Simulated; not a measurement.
A plane-wave DFT run (scalar-relativistic PAW potentials unless the input names others): input and command.

```yaml
crystal:
  lattice:
    - [3.5156870588, 0.0, 0.0]
    - [-1.7578435294, 3.0446743046, 0.0]
    - [0.0, 0.0, 32.0]
  atoms:
    - { symbol: W, position: [0.0, 0.0, 0.5] }
    - { symbol: Se, position: [0.3333333333, 0.6666666667, 0.5502064607] }
    - { symbol: Se, position: [0.3333333333, 0.6666666667, 0.4497935393] }
  periodic: [true, true, false]
basis:
  ecutwfc: 420
kpoints:
  mp_grid: { grid: [12, 12, 1] }
hamiltonian:
  xc: pbe
  dispersion: d3bj
scf:
  occupations: { method: methfessel_paxton, width: 1.0 }
  max_iter: 60
output:
  forces: true
  eigenvalues: true
  stress: true
```

```bash
dft run input.yaml --threads 1 --pin off --max-ram 2560MiB --backend cpu --events-out ev --progress --plain --runs-dir out
```

Abridged log:
```
Basis set: ecut = 420 eV, 6665 PW (Γ), exchange–correlation on 48×48×432 points (8 copies of the dense FFT grid, shifted against one another)
Bands: 38, of which v1, the nominal top of the filled ones, is band 23 counted from 1 (22 counted from 0)
Symmetry: 12 space group operations
k-points: 19 of 144 (time reversal used)
SCF iter   1: F=—  HF=-21325.170864 eV  |F-HF|=—  |Δ(HF+E_count)|=         —  Δρ=2.04e-3  dr2=1.27e-2  ethr=1.77e-3  ⟨swp⟩=12.5  Hψ=4981  notcnv=0
SCF iter   2: F=—  HF=-21325.255639 eV  |F-HF|=—  |Δ(HF+E_count)|=   8.48e-2  S|Δr|=    0.00e0  Δρ=5.98e-3  dr2=4.78e-1  ethr=2.77e-5  ⟨swp⟩=3.9  Hψ=1669  notcnv=0
SCF iter   3: F=—  HF=-21325.183381 eV  |F-HF|=—  |Δ(HF+E_count)|=   7.23e-2  S|Δr|=    0.00e0  Δρ=6.98e-4  dr2=5.33e-3  ethr=2.77e-5  ⟨swp⟩=4.9  Hψ=1670  notcnv=0  defer=1
SCF iter   4: F=—  HF=-21325.182492 eV  |F-HF|=—  |Δ(HF+E_count)|=   8.89e-4  S|Δr|=    0.00e0  Δρ=1.40e-4  dr2=8.38e-5  ethr=1.16e-5  ⟨swp⟩=2.3  Hψ=977  notcnv=0
SCF iter   5: F=—  HF=-21325.182547 eV  |F-HF|=—  |Δ(HF+E_count)|=   5.48e-5  S|Δr|=    0.00e0  Δρ=4.28e-5  dr2=1.52e-5  ethr=1.82e-7  ⟨swp⟩=4.7  Hψ=1663  notcnv=0
SCF iter   6: F=—  HF=-21325.182542 eV  |F-HF|=—  |Δ(HF+E_count)|=   5.08e-6  S|Δr|=    0.00e0  Δρ=7.44e-6  dr2=1.19e-7  ethr=3.30e-8  ⟨swp⟩=3.8  Hψ=1551  notcnv=0
SCF iter   7: F=-21325.182543 eV  HF=-21325.182542 eV  |F-HF|=4.79e-8  |Δ(HF+E_count)|=   3.61e-7  S|Δr|=    0.00e0  Δρ=1.63e-6  dr2=1.10e-8  ethr=2.17e-10  ⟨swp⟩=22.5  Hψ=5743  notcnv=0
SCF iter   8: F=-21325.182543 eV  HF=-21325.182543 eV  |F-HF|=4.39e-9  |Δ(HF+E_count)|=   4.83e-8  S|Δr|=    0.00e0  Δρ=3.14e-7  dr2=3.11e-10  ethr=2.38e-11  ⟨swp⟩=8.4  Hψ=3255  notcnv=0
SCF 1 converged in 8 iterations: F = -21325.182543 eV  dr2 = 3.11e-10
SCF converged after 8 iterations
Stability not checked: this state was not tested for a lower state beside it, because cold or Methfessel-Paxton smearing, or corrected tetrahedra, fill the levels in a way that the test cannot read (fill_not_monotonic; see scf.lower_state_search)
an eigenvalue changed by more than its tolerance at an iteration that met the thresholds in force, so the SCF went on 1 time: the last check found none over its tolerance
Free energy (F): -21325.182543 eV
Harris-Foulkes:  -21325.182543 eV  (|F-HF|=4.39e-9)
Internal energy: -21325.518513 eV  (E = F + TS)
E sigma→0 (E₀):  -21325.266535 eV
Entropy (-TS):   0.335971 eV (111.990 meV/atom)
Fermi energy:    -4.385792 eV
Step filling:    the computed levels leave a gap of 0.6824 eV = 0.7 smearing widths at the electron count; against every level under it full and every level over it empty, smearing changes F+E_penalty+E_count by +107.663 meV and its σ→0 estimate by +23.670 meV
  E_disp       = -0.893248  (pairwise vdW)
--- Forces (eV/Å), atoms counted from 1 ---
  atom   1  W      0.00000000     0.00000000     0.00000000
  atom   2  Se     0.00000000     0.00000000    -0.16500079
  atom   3  Se     0.00000000     0.00000000     0.16500079
--- 2D stress c σ (N/m, compression-positive) ---
       -8.177789       0.000000       0.000000
        0.000000      -8.177789       0.000000
        0.000000       0.000000       0.000000
  P = ½ c Tr σ = -8.1778 N/m
  ° read free of the cell's end (the report's vacuum.weakly_bound_levels)
```

Q: What should be changed?

A: The fault is a smearing of electronvolts (scf.occupations: {"method": "gaussian", "width": 0.02} → {"method": "methfessel_paxton", "width": 1.0}, the first being the value of the sound run). Setting it back cures it. The run converged all the same, with an energy at zero smearing 7.71 meV/atom above the reference's, largest force 0.165 eV/Å, gap on the mesh 0.68 eV, so convergence alone doesn't show that an input is right. A reference run on usual settings, whose relaxation ended at this geometry, converged, and the end of its own relaxation has largest force 0.000 eV/Å, gap on the mesh 0.67 eV.

It took 30 s on 1 thread of Intel(R) Xeon(R) Processor @ 2.70GHz, with other jobs on the host, peak memory 0.59 GiB.